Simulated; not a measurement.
**Structure optimisation: palladium, omega (AlB2-type)**

Level of theory: DFT, LDA (PW92), plane waves (420 eV) with PAW, scalar-relativistic. The PAW files were generated under PBE, with cores re-solved for the functional.

k-point mesh 8×8×12, Fermi-Dirac smearing 0.1 eV, no spin polarisation. Cell and atoms relax.

Starting structure:

```yaml
crystal:
  lattice:
    - [4.3646624039, 0.0, 0.0]
    - [-2.182331202, 3.7799085207, 0.0]
    - [0.0, 0.0, 2.6755380536]
  atoms:
    - { symbol: Pd, position: [0.0, 0.0, 0.0] }
    - { symbol: Pd, position: [0.3333333333, 0.6666666667, 0.5] }
    - { symbol: Pd, position: [0.6666666667, 0.3333333333, 0.5] }
hamiltonian:
  xc: lda
  pseudopotentials:
    kind: paw
    paw:
      Pd: "pseudopotentials/Pd.paw"
basis:
  ecutwfc: 420
  fft_grid_basis: typed
kpoints:
  mp_grid: { grid: [8, 8, 12], shift: [0, 0, 0] }
magnetization:
  spin_polarized: false
scf:
  occupations: { method: fermi_dirac, width: 0.1 }
relax:
  max_steps: 60
  f_tol: 0.01
  cell: {}
output:
  write_density: true
  write_potential: true
  elf: true
  volumetric_format: npy
```

**Question.** What cell does the relaxation end in?

**Answer.** P6/mmm with a = 4.384 Å, c = 2.608 Å (c/a = 0.595); 14.47 Å³ per atom against 14.71 at the start (-1.7 %).

**Question.** How much energy does the relaxation gain?

**Answer.** 10.6 meV per atom.

Path of the relaxation (the plane waves are chosen anew near the end, which can shift the energy a little):

```csv
step,E − E(final) (meV/atom),V (Å³/atom),P (GPa),max force (eV/Å)
0,10.61,14.714,-3.12,0.000
1,2.26,14.264,3.20,0.000
2,0.02,14.506,-0.54,0.000
3,-0.05,14.471,-0.01,0.000
4,0.00,14.471,-0.01,0.000
```

The run behind this (3 atoms in its input) took 13 s of wall time on 2 threads of Arm Neoverse V1. The host was shared, and the program was a development build.
